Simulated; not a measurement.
# MgGeP2: the cell at several levels of theory

The task here is to estimate one member of a computed series from the others.

The runs shown are made with an electronic-structure code. PAW datasets, plane waves, zero pressure. The cell comes from a prototype generator: it can be a known phase or a hypothetical one. Spin polarisation is off.

## The structure to begin with

This is the cell as the run starts from it, not yet at rest; its lengths are not the crystal's.

Space group P3m1 (No. 156), trigonal; a = 3.800 Å, c = 6.206 Å in the conventional setting, 19.41 Å³ an atom. Mg has 4 P at 2.33 Å; Ge has 4 P at 2.33 Å; P has 3 Ge at 2.33 Å and 1 Mg at 2.33 Å; P has 3 Mg at 2.33 Å and 1 Ge at 2.33 Å.

Coordinates:

```cif
data_structure
_symmetry_space_group_name_H-M 'P 1'
_symmetry_Int_Tables_number 1
_cell_length_a 3.8005
_cell_length_b 3.8005
_cell_length_c 6.2062
_cell_angle_alpha 90.000
_cell_angle_beta 90.000
_cell_angle_gamma 120.000
_cell_volume 77.63
loop_
_atom_site_label
_atom_site_type_symbol
_atom_site_fract_x
_atom_site_fract_y
_atom_site_fract_z
_atom_site_occupancy
Mg1 Mg 0.33333 0.66667 0.00000 1
Ge1 Ge 0.66667 0.33333 0.50000 1
P1 P 0.33333 0.66667 0.37500 1
P2 P 0.66667 0.33333 0.87500 1
```

The first run:

The input, input.yaml:

```yaml
crystal:
  lattice:
    - [3.8004649856, 0.0, 0.0]
    - [-1.9002324928, 3.2912992237, 0.0]
    - [0.0, 0.0, 6.2061593215]
  atoms:
    - { symbol: Mg, position: [0.3333333333, 0.6666666667, 0.0] }
    - { symbol: Ge, position: [0.6666666667, 0.3333333333, 0.5] }
    - { symbol: P, position: [0.3333333333, 0.6666666667, 0.375] }
    - { symbol: P, position: [0.6666666667, 0.3333333333, 0.875] }
kpoints:
  mp_grid: { grid: [12, 12, 4] }
hamiltonian:
  xc: pbe
scf:
  occupations: { method: fermi_dirac, width: 0.02 }
relax:
  f_tol: 0.005
  cell: {}
```

On the command line:

```console
dft run input.yaml --threads 2 --pin off --max-ram 2211MiB --backend cpu --events-out ev --progress --plain --runs-dir out
```

Steps of the session up to this table: Relaxation with PBE; r2SCAN: cell and atoms; Relaxation with PBEsol; Relaxing with LDA; HSE06: cell and atoms.

One table of the session follows, with a row left open; its other results are not shown here.

| level | a (Å) | c (Å) | volume (Å³/atom) |
| --- | --- | --- | --- |
| PBE | 4.002 | 6.672 | 23.135 |
| r2SCAN | 3.965 | 6.636 | 22.583 |
| PBEsol | 3.955 | 6.623 | 22.433 |
| LDA | ? | ? | ? |
| HSE06 | 3.956 | 6.638 | 22.495 |

Q: Estimate the row for LDA from the others.

The run gave: a (Å): 3.920; c (Å): 6.569; volume (Å³/atom): 21.850. In the column «a (Å)» it is the lowest.

The first relaxation changed the volume by +19.2 % from the start. The volume runs from LDA (least) to PBE (most), a spread of 5.9 %, or 1.9 % in length if all axes shared it alike. The meshes differ: PBE 12×12×4, r2SCAN 6×6×4, PBEsol 6×6×4, LDA 6×6×4, HSE06 6×6×2.

Caveats from the session: Warnings in the runs' records: filled band counts differ across k points.

Wall-clock times with 4 atoms in the input: PBEsol relaxation, 29 s; LDA relaxation, 34 s; r2SCAN relaxation, 55 s; PBE relaxation, 2.1 min; HSE06 relaxation, 7.2 min. They ran on 2 threads of Intel Xeon at 2.5 GHz (Skylake/Cascade Lake). Each time covers all that its run computed. The hosts were shared with other jobs. The program was a development build.
